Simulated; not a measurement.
Al₂CdS₄, a known structure type with other elements, at an estimated volume

```
S Al Cd
1.0
     0.00000    5.55435    0.00000
     5.55435    0.00000    0.00000
     2.77717    2.77717   -5.16099
S Al Cd
4 2 1
Direct
  0.40500 0.40500 0.73000
  0.59500 0.13500 0.27000
  0.86500 0.86500 0.73000
  0.13500 0.59500 0.27000
  0.75000 0.25000 0.50000
  0.50000 0.50000 0.00000
  0.00000 0.00000 0.00000
```

Level: r2SCAN, no spin polarisation; 500 eV; 6×6×6 Γ-centred mesh; fermi-dirac occupations (width 0.1 eV); the program, fixed geometry.

Q: Is it stable against the elements?

A: -1.15 eV an atom against the elements' usual phases (free molecules for gases, crystals otherwise, with no correction for O₂ or N₂), so it is bound against them; other compounds may still compete. Relaxing would lower it.

Q: What is the band gap?

A: The gap is 3.40 eV, indirect (the least direct gap found is 3.43 eV). A semilocal functional usually gives too small a gap.

Q: Which atom feels the largest force, and which way?

A: The largest is on S1 (and as large on other atoms): 0.46 eV/Å, components (-0.19, 0.42, 0.05). It makes 78° with the line to a nearest neighbour, Al6 at 2.28 Å.

Q: Is the cell too large or too small?

A: The pressure is -1.6 GPa (compression positive), so with the atoms held at these fractions the cell would first shrink.

Origin: a known structure type with other elements, at an estimated volume, so it need not be a known compound.

Cost: 2.1 min on 1 thread of Intel(R) Xeon(R) Platinum 8375C CPU @ 2.90GHz (Ice Lake), with other jobs on the host, peak memory 0.89 GiB (start from a saved density). The time holds forces, stress, Bader, DOS, bands, ELF.
